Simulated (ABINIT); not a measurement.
Crystal: CeTe.

```
CELL_PARAMETERS angstrom
0.00000 3.17300 3.17300
3.17300 0.00000 3.17300
3.17300 3.17300 0.00000
ATOMIC_POSITIONS crystal
Ce 0.50000 0.50000 0.50000
Te 0.00000 0.00000 0.00000
```

The cell comes from a database or a generator and needn't be the stable form of this composition.

Base run:

```yaml
Program: ABINIT 10.8.3 (patched build)
Functional: PBEsol
Potentials_or_basis: JTH PAW PBE v2.0
Cutoff: 544 eV
k_mesh: 5 × 5 × 5
Occupations: gaussian, width 0.05 eV
Spin: collinear spin, ferromagnetic start
Starting_moments: "[1.0, 0.0] μB"
Hubbard_terms: Ce f U = 3 eV, J = 0.9 eV
```

Its results: band gap on the k mesh none (metal or under the smearing width); pressure -3.0 GPa; net moment 1.22 μB per cell; site moments Ce +0.96; Te -0.02 μB.

Task: The run is repeated on the same cell with these changes: hubbard terms from Ce f U = 3 eV, J = 0.9 eV to Ce f U = 3 eV. What comes out?

Result: Band gap on the k mesh none (metal or under the smearing width); pressure -2.0 GPa; net moment 1.19 μB per cell; site moments Ce +1.01; Te -0.01 μB.

Caveats: the magnetic or orbital state may not be the lowest; the PAW data sets were made with another functional, which shifts forces and pressure a little; spin-orbit coupling is left out, which moves the levels of the heavy elements.

Wall-clock times with 2 atoms in the input: PBEsol+U single point, 1.7 min; PBEsol+U band structure, 7 min. They ran on one thread of Intel Xeon Platinum 8375C (Ice Lake). Launch command: `abinit run.abi > log 2>&1`. This isn't a like-for-like benchmark. The hosts were shared with other jobs, which can slow a run.
